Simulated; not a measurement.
GePd: the effect of functional

Crystal: GePd.

```
CELL_PARAMETERS angstrom
3.17167 0.00000 0.00000
0.00000 3.17167 0.00000
0.00000 0.00000 3.17167
ATOMIC_POSITIONS crystal
Ge 0.00000 0.00000 0.00000
Pd 0.50000 0.50000 0.50000
```

The cell was built by a generator and needn't be a form met in nature.

Alike in all runs:

| Property | Result |
| --- | --- |
| Program | unnamed code |
| Task | band structure |
| Potentials or basis | built-in PAW |
| Cutoff | 420 eV (not typed: the program's choice for these potentials) |
| k mesh | 8 × 8 × 8 |
| Occupations | fermi-dirac, width 0.05 eV |
| Spin | no spin polarisation |

| functional | pressure (GPa) |
| --- | --- |
| LDA | -9.6 |
| PBE | 0.3 |
| PBEsol | -6.1 |
| RPBE | 3.4 |
| revPBE | ? |
| BLYP | 9.3 |

Q: What does the run with functional revPBE give?

A: Pressure 2.5 GPa.

Caveats: the PAW data sets come from PBE, with cores solved anew for the run's functional, which leaves a small shift of forces and pressure (some runs).

Time and hardware: 6 timed runs behind this (inputs of 2 atoms) needed 1.3 to 1.6 s of wall time each (median 1.4 s), on 2 threads of Arm Neoverse V2. The hosts were shared, so the times are rough. The program was a development build.
